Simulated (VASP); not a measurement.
# VASP 6.6.1 run: RbCl

INCAR

```
LCHARG = .FALSE.
ISIF = 2
LWAVE = .FALSE.
LASPH = .TRUE.
EDIFF = 1E-7
LREAL = .FALSE.
NSW = 0
PREC = High
NELECT = 15
ENCUT = 520
NBANDS = 15
SIGMA = 0.02
IBRION = -1
GGA = PE
ISMEAR = -1
NELM = 120
```

KPOINTS

```
KPOINTS created by Atomic Simulation Environment
0
Gamma
2 2 2
0 0 0
```

POSCAR

```
Rb Cl
 1.0000000000000000
     0.0000000000000000    3.3058128383003114    3.3058128383003114
     3.3058128383003114    0.0000000000000000    3.3058128383003114
     3.3058128383003114    3.3058128383003114    0.0000000000000000
 Rb  Cl
   1   1
Cartesian
 -0.0000000000000000 -0.0000000000000000  0.0000000000000000
  3.3058128383003109  3.3058128383003109  3.3058128383003109
```

The recommended PBE PAW datasets give the neutral cell 16 valence electrons.

Command

```
mpirun -np 1 vasp_std
```

Question: How does this run end, and what does it give?

Answer: It converged. Results: pressure -8.4 GPa.

OSZICAR

```
N       E                     dE             d eps       ncg     rms          rms(c)
DAV:   1     0.666032976007E+02    0.66603E+02   -0.61022E+03    90   0.818E+02
DAV:   2     0.585894544379E+00   -0.66017E+02   -0.63294E+02   118   0.153E+02
DAV:   3    -0.346498234687E+01   -0.40509E+01   -0.39923E+01   111   0.378E+01
DAV:   4    -0.366357211867E+01   -0.19859E+00   -0.19840E+00   142   0.736E+00
DAV:   5    -0.366477957767E+01   -0.12075E-02   -0.12073E-02   111   0.639E-01    0.229E+00
DAV:   6    -0.396987142310E+01   -0.30509E+00   -0.29859E-01    90   0.292E+00    0.813E-01
DAV:   7    -0.397047233614E+01   -0.60091E-03   -0.10175E-02   125   0.751E-01    0.457E-01
DAV:   8    -0.397091807063E+01   -0.44573E-03   -0.27858E-03   104   0.385E-01    0.111E-01
DAV:   9    -0.397104977347E+01   -0.13170E-03   -0.18817E-04   126   0.748E-02    0.767E-02
DAV:  10    -0.397110281151E+01   -0.53038E-04   -0.12353E-04    90   0.955E-02    0.178E-02
DAV:  11    -0.397110372547E+01   -0.91396E-06   -0.24327E-06   126   0.134E-02    0.927E-03
DAV:  12    -0.397110447667E+01   -0.75120E-06   -0.41086E-06    97   0.122E-02    0.164E-03
DAV:  13    -0.397110453021E+01   -0.53546E-07   -0.23536E-07   112   0.267E-03
   1 F= -.39711045E+01 E0= -.39567852E+01  d E =-.286388E-01
```

The cell is charged and sits in a uniform background.

On sound settings PBE gives a gap of 4.95 eV on its mesh and a pressure of 0.6 GPa for the intended cell.

Time and hardware: the VASP run behind this (2 atoms in its input) took 5.7 s (wall time) on one MPI rank of Intel Xeon Platinum 8488C. The host was shared, so the time is rough.
